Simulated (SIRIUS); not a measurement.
# YN (P-6m2) in SIRIUS: a series of runs

The runs below take YN through single point, with PBE.

Everything below comes from runs of SIRIUS 7.10.0. Logs are shortened: lines on timing, memory, paths and dates and some standing lists are left out, and cuts for length are marked. The log counts tension as positive stress, the text compression.

## (1) The crystal as given

It takes space group P-6m2 (No. 187, hexagonal). Conventional cell: a = 3.355 Å, b = 3.355 Å, c = 3.053 Å, α = 90.00°, β = 90.00°, γ = 120.00°. Y (site symmetry -6m2) is surrounded by 6 N at 2.47 Å. Around N (site symmetry -6m2) lie 6 Y at 2.47 Å.

The cell was built by a generator and needn't be a form met in nature.

## (2) Single point, PBE

The input, sirius.json:

```json
{
  "control": {
    "processing_unit": "cpu",
    "verbosity": 2,
    "num_bands_to_print": 15,
    "print_forces": true,
    "print_stress": true
  },
  "parameters": {
    "electronic_structure_method": "pseudopotential",
    "xc_functionals": ["XC_GGA_X_PBE", "XC_GGA_C_PBE"],
    "gk_cutoff": 9.2,
    "pw_cutoff": 18.4,
    "ngridk": [8, 8, 8],
    "shiftk": [0, 0, 0],
    "smearing": "fermi_dirac",
    "smearing_width": 0.0018374661,
    "num_bands": 15,
    "num_mag_dims": 0,
    "num_dft_iter": 100,
    "energy_tol": 1e-08,
    "density_tol": 1e-06
  },
  "iterative_solver": {
    "type": "davidson",
    "min_tolerance": 1e-09,
    "tolerance_scale": [0.1, 0.25]
  },
  "mixer": {
    "type": "anderson",
    "beta": 0.7,
    "max_history": 8
  },
  "settings": {
    "tol_ne": 1e-10,
    "pseudo_grid_cutoff": 6.5
  },
  "unit_cell": {
    "lattice_vectors": [
      [1.0, 0.0, 0.0],
      [-0.499998509638, 0.86602541365, 0.0],
      [0.0, 0.0, 0.909931473163]
    ],
    "lattice_vectors_scale": 6.3398232782,
    "atom_coordinate_units": "lattice",
    "atom_types": ["Y", "N"],
    "atom_files": {
      "Y": "Y.json",
      "N": "N.json"
    },
    "atoms": {
      "Y": [
        [0.66667, 0.33333, 0.0]
      ],
      "N": [
        [0.33333, 0.66667, 0.5]
      ]
    }
  }
}
```

Potentials or basis: PseudoDojo 0.4.1 PBE standard (scalar relativistic).

The run is started by

```
$ upf_to_json Y.upf
$ upf_to_json N.upf
$ OMP_NUM_THREADS=1 sirius.scf --input=sirius.json --output=out.json --task=0
```

Standard output:

```text
[info] SIRIUS version : 7.10.0
[info] number of MPI ranks           : 1
[info] MPI grid                      : 1 1
[info] maximum number of OMP threads : 1
[fft] FFT context for density and potential
[fft] =====================================
[fft]   comm size                             : 1
[fft]   plane wave cutoff                     : 18.4
[fft]   grid size                             : 40 40 36   total : 57600
[fft]   grid limits                           : -19 20   -19 20   -17 18
[fft]   number of G-vectors within the cutoff : 10538
[fft]   local number of G-vectors             : 10538
[fft]   number of G-shells                    : 5510
[fft] FFT context for coarse grid
[fft] =====================================
[fft]   comm size                             : 1
[fft]   plane wave cutoff                     : 18.4
[fft]   grid size                             : 40 40 36   total : 57600
[fft]   grid limits                           : -19 20   -19 20   -17 18
[fft]   number of G-vectors within the cutoff : 10538
[fft]   local number of G-vectors             : 10538
[fft]   number of G-shells                    : 5510
[unit cell] lattice vectors
[unit cell]   a1 :       6.3398232782      0.0000000000      0.0000000000
[unit cell]   a2 :      -3.1699021905      5.4904480770      0.0000000000
[unit cell]   a3 :       0.0000000000      0.0000000000      5.7688047351
[unit cell] reciprocal lattice vectors
[unit cell]   b1 :       0.9910663171      0.5721906929     -0.0000000000
[unit cell]   b2 :       0.0000000000      1.1443847968      0.0000000000
[unit cell]   b3 :       0.0000000000     -0.0000000000      1.0891658837
[unit cell] unit cell volume :       200.80326959 [a.u.^3]
[unit cell] 1/sqrt(omega)    :         0.07056911
[unit cell] MT volume        :         0.00000000 ( 0.00%)
[unit cell] IT volume        :       200.80326959 (100.00%)
[unit cell] number of atom types : 2
[unit cell] type id : 0 symbol :  Y mt_radius :  17.650000 num_atoms : 1
[unit cell] type id : 1 symbol :  N mt_radius :  10.570000 num_atoms : 1
[unit cell] total number of atoms : 2
[unit cell] number of symmetry classes : 2
[unit cell] number of PAW atoms : 0
[unit cell] atom id  type id  class id             position                      vector_field
[unit cell] ------------------------------------------------------------------------------------------
[unit cell]      0        0        0      0.66667   0.33333   0.00000      0.00000   0.00000   0.00000
[unit cell]      1        1        1      0.33333   0.66667   0.50000      0.00000   0.00000   0.00000
[unit cell] atom id         position (Cartesian, a.u.)
[unit cell] ---------------------------------------------
[unit cell]      0       3.169946    1.830131    0.000000
[unit cell]      1      -0.000025    3.660317    2.884402
[unit cell] class id : 0 atom id : 0
[unit cell] class id : 1 atom id : 1
[unit cell] minimum bond length:     4.660182
[unit cell] total number of pseudo wave-functions: 14
[sym] space group number   : 6
[sym] international symbol : Pm
[sym] Hall symbol          : P -2y
[sym] space group transformation matrix :
[sym]   0.0000 -1.0000  0.0000
[sym]   0.0000  0.0000  1.0000
[sym]  -1.0000  0.0000  0.0000
[sym] space group origin shift :
[sym]   0.0000  0.0000  0.0000
[sym] number of space group operations  : 2
[sym] number of magnetic group operations : 2
[sym] metric tensor error: 0.0000e+00
[sym] rotation matrix error: 4.4409e-16
[sym] symmetry operations
[... list of symmetry operations ...]
[atom type] label          : Y
[atom type] --------------------------------------------------------------------------------
[atom type] symbol         : Y
[atom type] name           :
[atom type] zn             : 11
[atom type] mass           : 0
[atom type] mt_radius      : 17.65
[atom type] num_mt_points  : 1766
[atom type] grid_origin    : 0
[atom type] grid_name      : external
[... 276 lines left out ...]
[find] bands are converged : false
[find] iterative solver converged : true
[find] +------------------------------+
[find] | SCF iteration  12 out of 100|
[find] +------------------------------+
[diagonalize] iterative solver tolerance (occupied, empty): 1e-09 1e-09
[diagonalize] average number of iterations: 1.68824
[diagonalize] Lowest band energies
[diagonalize] ik:    0   -1.075118   -0.327442   -0.327442   -0.318392   -0.026973    0.398734    0.398736    0.458690    0.462863    0.571692    0.671083    0.671093    0.712597    0.712599    0.941383
[diagonalize] ik:    1   -1.074528   -0.333644   -0.328610   -0.317728   -0.019598    0.377936    0.404600    0.454827    0.467309    0.605138    0.653656    0.673432    0.708596    0.717987    0.943435
[diagonalize] ik:    2   -1.073093   -0.347614   -0.331390   -0.316115   -0.002830    0.345503    0.418206    0.437489    0.482161    0.626730    0.674155    0.683832    0.699497    0.725193    0.943597
[diagonalize] ik:    3   -1.071642   -0.360446   -0.334115   -0.314483    0.012693    0.325249    0.422264    0.430697    0.479309    0.638310    0.691078    0.703792    0.725696    0.732731    0.941111
[diagonalize] ik:    4   -1.071036   -0.365488   -0.335228   -0.313801    0.018794    0.319266    0.416424    0.435443    0.472163    0.654975    0.687764    0.716485    0.724417    0.764201    0.900371
[diagonalize] ...
[diagonalize] ik:  165   -1.065854   -0.359331   -0.352570   -0.328887    0.007399    0.341650    0.367459    0.373547    0.556213    0.658695    0.723849    0.753536    0.771274    0.886284    0.930533
[diagonalize] ik:  166   -1.065855   -0.359352   -0.350248   -0.331504    0.008023    0.337113    0.346441    0.408340    0.549732    0.656018    0.723683    0.751645    0.762038    0.891939    0.929523
[diagonalize] ik:  167   -1.065856   -0.359373   -0.346991   -0.335056    0.008655    0.324206    0.351552    0.426027    0.542839    0.652978    0.722093    0.749700    0.756331    0.895170    0.927545
[diagonalize] ik:  168   -1.065855   -0.359352   -0.350249   -0.331503    0.008026    0.337110    0.346438    0.408337    0.549736    0.656018    0.723683    0.751650    0.762038    0.891932    0.929523
[diagonalize] ik:  169   -1.065854   -0.359331   -0.352570   -0.328886    0.007402    0.341646    0.367454    0.373543    0.556219    0.658693    0.723848    0.753543    0.771274    0.886273    0.930532
[find] Charges and magnetic moments
[find] --------------------------------------------------------------------------------
[find] total charge          : 16.000000
[find] Energy
[find] --------------------------------------------------------------------------------
[find] valence_eval_sum               :      -1.87724431
[find] <rho|V^{XC}>                   :     -10.51207568
[find] <rho|E^{XC}>                   :     -11.08245423
[find] <mag|B^{XC}>                   :       0.00000000
[find] <rho|V^{H}>                    :      13.24678023
[find] one-electron contribution      :      -4.61194885 (Ha),      -9.22389771 (Ry)
[find] hartree contribution           :       6.62339011
[find] xc contribution                :     -11.08245423
[find] ewald contribution             :     -42.19298316
[find] PAW contribution               :       0.00000000
[find] smearing (-TS)                 :      -0.00002070
[find] SCF correction                 :      -0.00000122
[find] Total energy                   :     -51.26399734 (Ha),    -102.52799468 (Ry)
[find] Free energy (E-TS)             :     -51.26401804 (Ha),    -102.52803608 (Ry)
[find] band gap (eV)                  :       0.11356174
[find] Efermi                         :       0.46090755
[find] iteration : 12, RMS : 5.711628313474e-08, energy difference : -2.037545243638e-09
[find] Hartree energy of density residual : 7.420228062209e-13
[find] bands are converged : true
[find] iterative solver converged : true
[find] converged after 13 SCF iterations!
[find] Charges and magnetic moments
[find] --------------------------------------------------------------------------------
[find] total charge          : 16.000000
[find] Energy
[find] --------------------------------------------------------------------------------
[find] valence_eval_sum               :      -1.87724431
[find] <rho|V^{XC}>                   :     -10.51207568
[find] <rho|E^{XC}>                   :     -11.08245423
[find] <mag|B^{XC}>                   :       0.00000000
[find] <rho|V^{H}>                    :      13.24678023
[find] one-electron contribution      :      -4.61194885 (Ha),      -9.22389771 (Ry)
[find] hartree contribution           :       6.62339011
[find] xc contribution                :     -11.08245423
[find] ewald contribution             :     -42.19298316
[find] PAW contribution               :       0.00000000
[find] smearing (-TS)                 :      -0.00002070
[find] SCF correction                 :      -0.00000122
[find] Total energy                   :     -51.26399734 (Ha),    -102.52799468 (Ry)
[find] Free energy (E-TS)             :     -51.26401804 (Ha),    -102.52803608 (Ry)
[find] band gap (eV)                  :       0.11356174
[find] Efermi                         :       0.46090755
[ground_state] === stress tensor components [kbar] ===
[ground_state] === stress_kin ===
[ground_state] -18116.558059   -0.014341    0.000000
[ground_state]    -0.014341-18116.576175    0.000000
[ground_state]     0.000000    0.000000-18181.707308
[ground_state] === stress_har ===
[ground_state] -2457.360610   -0.178625    0.000000
[ground_state]    -0.178625-2457.574408    0.000000
[ground_state]     0.000000    0.000000-4789.430838
[ground_state] === stress_ewald ===
[ground_state] 22015.999861   -0.345587    0.000000
[ground_state]    -0.34558722015.584210    0.000000
[ground_state]     0.000000    0.00000017788.139387
[ground_state] === stress_vloc ===
[ground_state]  1993.525963    0.538314    0.000000
[ground_state]     0.538314 1994.171039    0.000000
[ground_state]     0.000000    0.000000 8635.857397
[ground_state] === stress_xc ===
[ground_state]  -656.996172   -0.001217    0.000000
[ground_state]    -0.001217 -656.997607    0.000000
[ground_state]     0.000000    0.000000 -667.854185
[ground_state] === stress_core ===
[ground_state]  5185.763769    0.000081    0.000000
[ground_state]     0.000081 5185.763877    0.000000
[ground_state]     0.000000    0.000000 5186.524495
[ground_state] === stress_nonloc ===
[ground_state] -7964.144704    0.003424    0.000000
[ground_state]     0.003424-7964.140284    0.000000
[ground_state]     0.000000    0.000000-7971.752493
[ground_state] === stress_us_nl ===
[ground_state] -7964.144704    0.003424    0.000000
[ground_state]     0.003424-7964.140284    0.000000
[ground_state]     0.000000    0.000000-7971.752493
[ground_state] === stress_total ===
[ground_state]     0.230049    0.002050    0.000000
[ground_state]     0.002050    0.230652    0.000000
[ground_state]     0.000000    0.000000   -0.223545
[ground_state] ==== total Forces in Ha/bohr =====
[ground_state] atom:    0, force:      -0.0000018      0.0000011      0.0000000
[ground_state] atom:    1, force:       0.0000019     -0.0000010      0.0000000
[ground_state] ==== ultrasoft contribution from Qij =====
[ground_state] atom:    0, force:       0.0000000      0.0000000      0.0000000
[ground_state] atom:    1, force:       0.0000000      0.0000000      0.0000000
[ground_state] ==== non-local contribution from Beta-projector =====
[ground_state] atom:    0, force:       0.0000004     -0.0000002      0.0000000
[ground_state] atom:    1, force:       0.0000074     -0.0000041      0.0000000
[ground_state] ==== contribution from local potential =====
[ground_state] atom:    0, force:       0.0000534     -0.0000347      0.0000000
[ground_state] atom:    1, force:      -0.0000605      0.0000386      0.0000000
[ground_state] ==== contribution from core density =====
[ground_state] atom:    0, force:      -0.0000002      0.0000001      0.0000000
[ground_state] atom:    1, force:      -0.0000005      0.0000003      0.0000000
[ground_state] ==== Ewald forces from ions =====
[ground_state] atom:    0, force:      -0.0000555      0.0000358      0.0000000
[ground_state] atom:    1, force:       0.0000555     -0.0000358      0.0000000
[~DFT_ground_state] local op. applied: 80498
[~DFT_ground_state] evp. work count: 22190.3
[~DFT_ground_state] number of iterative solver steps: 6684
```

Wall time 2.5 min (1 thread of Arm Neoverse V1, shared host); peak memory 0.78 GiB.

What came out:

- Free energy: -1394.9650 eV
- Pressure: 0.0 GPa
- Band gap on the k mesh: 0.11 eV

A k mesh can miss the band edges.

## (3) Single point, PBE

Changes to sirius.json since step 2:

```diff
@@ -11,4 +11,4 @@
     "xc_functionals": ["XC_GGA_X_PBE", "XC_GGA_C_PBE"],
-    "gk_cutoff": 9.2,
-    "pw_cutoff": 18.4,
+    "gk_cutoff": 6.4,
+    "pw_cutoff": 20.0,
     "ngridk": [8, 8, 8],
@@ -34,4 +34,3 @@
   "settings": {
-    "tol_ne": 1e-10,
-    "pseudo_grid_cutoff": 6.5
+    "tol_ne": 1e-10
   },
```

Potentials or basis: GBRV 1.5 PBE (ultrasoft).

The run is started by

```
$ upf_to_json y_pbe_v1.4.uspp.F.UPF
$ upf_to_json n_pbe_v1.2.uspp.F.UPF
$ OMP_NUM_THREADS=1 sirius.scf --input=sirius.json --output=out.json --task=0
```

Standard output:

```text
[info] SIRIUS version : 7.10.0
[info] number of MPI ranks           : 1
[info] MPI grid                      : 1 1
[info] maximum number of OMP threads : 1
[fft] FFT context for density and potential
[fft] =====================================
[fft]   comm size                             : 1
[fft]   plane wave cutoff                     : 20
[fft]   grid size                             : 45 45 40   total : 81000
[fft]   grid limits                           : -22 22   -22 22   -19 20
[fft]   number of G-vectors within the cutoff : 13564
[fft]   local number of G-vectors             : 13564
[fft]   number of G-shells                    : 7069
[fft] FFT context for coarse grid
[fft] =====================================
[fft]   comm size                             : 1
[fft]   plane wave cutoff                     : 12.8
[fft]   grid size                             : 30 30 27   total : 24300
[fft]   grid limits                           : -14 15   -14 15   -13 13
[fft]   number of G-vectors within the cutoff : 3549
[fft]   local number of G-vectors             : 3549
[fft]   number of G-shells                    : 1893
[unit cell] lattice vectors
[unit cell]   a1 :       6.3398232782      0.0000000000      0.0000000000
[unit cell]   a2 :      -3.1699021905      5.4904480770      0.0000000000
[unit cell]   a3 :       0.0000000000      0.0000000000      5.7688047351
[unit cell] reciprocal lattice vectors
[unit cell]   b1 :       0.9910663171      0.5721906929     -0.0000000000
[unit cell]   b2 :       0.0000000000      1.1443847968      0.0000000000
[unit cell]   b3 :       0.0000000000     -0.0000000000      1.0891658837
[unit cell] unit cell volume :       200.80326959 [a.u.^3]
[unit cell] 1/sqrt(omega)    :         0.07056911
[unit cell] MT volume        :         0.00000000 ( 0.00%)
[unit cell] IT volume        :       200.80326959 (100.00%)
[unit cell] number of atom types : 2
[unit cell] type id : 0 symbol :  Y mt_radius : 204.279446 num_atoms : 1
[unit cell] type id : 1 symbol :  N mt_radius :  80.888246 num_atoms : 1
[unit cell] total number of atoms : 2
[unit cell] number of symmetry classes : 2
[unit cell] number of PAW atoms : 0
[unit cell] atom id  type id  class id             position                      vector_field
[unit cell] ------------------------------------------------------------------------------------------
[unit cell]      0        0        0      0.66667   0.33333   0.00000      0.00000   0.00000   0.00000
[unit cell]      1        1        1      0.33333   0.66667   0.50000      0.00000   0.00000   0.00000
[unit cell] atom id         position (Cartesian, a.u.)
[unit cell] ---------------------------------------------
[... 352 lines left out ...]
[find] ewald contribution             :     -42.19298316
[find] PAW contribution               :       0.00000000
[find] smearing (-TS)                 :      -0.00002061
[find] SCF correction                 :      -0.00000904
[find] Total energy                   :     -56.57065790 (Ha),    -113.14131581 (Ry)
[find] Free energy (E-TS)             :     -56.57067851 (Ha),    -113.14135702 (Ry)
[find] band gap (eV)                  :       0.11228217
[find] Efermi                         :       0.46107148
[ground_state] === stress tensor components [kbar] ===
[ground_state] === stress_kin ===
[ground_state] -15713.014763   -0.013752    0.000000
[ground_state]    -0.013752-15713.031881    0.000000
[ground_state]     0.000000    0.000000-15779.252474
[ground_state] === stress_har ===
[ground_state] -2458.673520   -0.178745    0.000000
[ground_state]    -0.178745-2458.887414    0.000000
[ground_state]     0.000000    0.000000-4790.370906
[ground_state] === stress_ewald ===
[ground_state] 22015.999861   -0.345587    0.000000
[ground_state]    -0.34558722015.584210    0.000000
[ground_state]     0.000000    0.00000017788.139387
[ground_state] === stress_vloc ===
[ground_state]  3060.141388    0.540012    0.000000
[ground_state]     0.540012 3060.788179    0.000000
[ground_state]     0.000000    0.000000 9705.301808
[ground_state] === stress_xc ===
[ground_state] -8327.307671   -0.001161    0.000000
[ground_state]    -0.001161-8327.309035    0.000000
[ground_state]     0.000000    0.000000-8338.230170
[ground_state] === stress_core ===
[ground_state] 13088.524109    0.000013    0.000000
[ground_state]     0.00001313088.524076    0.000000
[ground_state]     0.000000    0.00000013089.622227
[ground_state] === stress_nonloc ===
[ground_state] -10868.563992    0.003378    0.000000
[ground_state]     0.003378-10868.560044    0.000000
[ground_state]     0.000000    0.000000-10865.889271
[ground_state] === stress_us ===
[ground_state]  -795.972936   -0.001997    0.000000
[ground_state]    -0.001997 -795.975134    0.000000
[ground_state]     0.000000    0.000000 -808.543088
[ground_state] === stress_us_nl ===
[ground_state] -11664.536928    0.001381    0.000000
[ground_state]     0.001381-11664.535178    0.000000
[ground_state]     0.000000    0.000000-11674.432359
[ground_state] === stress_total ===
[ground_state]     1.132476    0.002160    0.000000
[ground_state]     0.002160    1.132958    0.000000
[ground_state]     0.000000    0.000000    0.777513
[ground_state] ==== total Forces in Ha/bohr =====
[ground_state] atom:    0, force:      -0.0000020      0.0000011      0.0000000
[ground_state] atom:    1, force:       0.0000018     -0.0000014      0.0000000
[ground_state] ==== ultrasoft contribution from Qij =====
[ground_state] atom:    0, force:       0.0000055     -0.0000035      0.0000000
[ground_state] atom:    1, force:       0.0000001     -0.0000001      0.0000000
[ground_state] ==== non-local contribution from Beta-projector =====
[ground_state] atom:    0, force:      -0.0000049      0.0000034      0.0000000
[ground_state] atom:    1, force:       0.0000097     -0.0000057      0.0000000
[ground_state] ==== contribution from local potential =====
[ground_state] atom:    0, force:       0.0000531     -0.0000347      0.0000000
[ground_state] atom:    1, force:      -0.0000633      0.0000402      0.0000000
[ground_state] ==== contribution from core density =====
[ground_state] atom:    0, force:      -0.0000002      0.0000001      0.0000000
[ground_state] atom:    1, force:      -0.0000002      0.0000001      0.0000000
[ground_state] ==== Ewald forces from ions =====
[ground_state] atom:    0, force:      -0.0000555      0.0000358      0.0000000
[ground_state] atom:    1, force:       0.0000555     -0.0000358      0.0000000
[~DFT_ground_state] local op. applied: 74544
[~DFT_ground_state] evp. work count: 20497.6
[~DFT_ground_state] number of iterative solver steps: 5987
```

It took 56 s on 1 thread of Arm Neoverse V1, shared host; peak memory 0.47 GiB.

Results:

* Free energy: -1539.3666 eV
* Pressure: -0.1 GPa
* Band gap on the k mesh: 0.11 eV

(Continued in part 2 of 2.)
